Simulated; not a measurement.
## AuCu3-type YbSn3

Level of theory: DFT, r²SCAN, scalar-relativistic, no spin polarisation; plane waves to 500 eV with PAW datasets, 8×8×8 k-mesh, Gaussian smearing of 0.05 eV. The datasets are the program's generated set soft_2.

```
Yb Sn
1.0
     4.68349    0.00000    0.00000
     0.00000    4.68349    0.00000
     0.00000    0.00000    4.68349
Yb Sn
1 3
Direct
  0.00000 0.00000 0.00000
  0.00000 0.50000 0.50000
  0.50000 0.50000 0.00000
  0.50000 0.00000 0.50000
```

The compound is reported in the structure type of the start.

The run above is the reference. The same cell was run again with other input settings; several of them aren't fit for production, so the rows show the settings' effect and aren't properties of the material.

| keys changed | outcome | ΔE (meV/atom) | P (GPa) | gap on the mesh (eV) | cell moment (μB) | largest force component (eV/Å) | SCF iterations | rough core-seconds | new warnings |
| --- | --- | --- | --- | --- | --- | --- | --- | --- | --- |
| none (reference) | converged | 0.0 | 0.0 | metal | – | 0.000 | – | – | – |
| scf.occupations.width: 0.05 → null; scf.occupations.method: "gaussian" → "tetrahedron"; scf.mixing.preconditioner: "resta" | converged | -1.3 | 0.0 | metal | – | 0.000 | 14 | 40 | band table not solved further; tetrahedron derivatives may miss energy slope |
| basis.ecutwfc: 500 → "200 eV" | converged | 6173.7 | 5.1 | metal | – | 0.000 | 8 | 7 | cutoff below recommended |
| hamiltonian.dispersion: "d3bj"; hamiltonian.xc: "r2scan" → "revpbe"; scf.mixing.preconditioner: "resta" | converged | – | -2.1 | metal | – | 0.000 | 9 | 14 | – |

ΔE is the energy with the smearing extrapolated to zero. It is left out where the change alters the Hamiltonian or the spin treatment. The varied runs start from atomic densities (corrected by the program's trained start where that serves), with the default search for lower states unless a row changes it.

What happens with these changes: accuracy: "low"; basis.xc_grid: 4; hamiltonian.hubbard: {"sites": [{"species": "Yb", "l": "f", "u_eff": 4.0}], "double_counting": "amf"}?

outcome converged, P (GPa) 0.0, gap on the mesh (eV) metal, largest force component (eV/Å) 0.000, SCF iterations 17, rough core-seconds 40, new warnings filled band counts differ across k points.

The pair part of a dispersion correction pulls inward (a three-body part mostly pushes out), and in metals and ionic crystals with large ions it often overbinds.

5 further runs (cut off, refused for memory, with changed atoms or starts, or in doubt) are left out.

Of the reference: Without a U the 4f levels of Yb lie too near the Fermi level, so their share of the states there, and what hangs on it, is overstated. No spin–orbit coupling, a notable omission for heavy elements. Spin polarisation wasn't allowed in this run, so with an open shell this may not be the ground state.

Hardware for the timed runs behind this: 4 threads of Arm Neoverse V1. The hosts were shared with other jobs. The program was a development build.
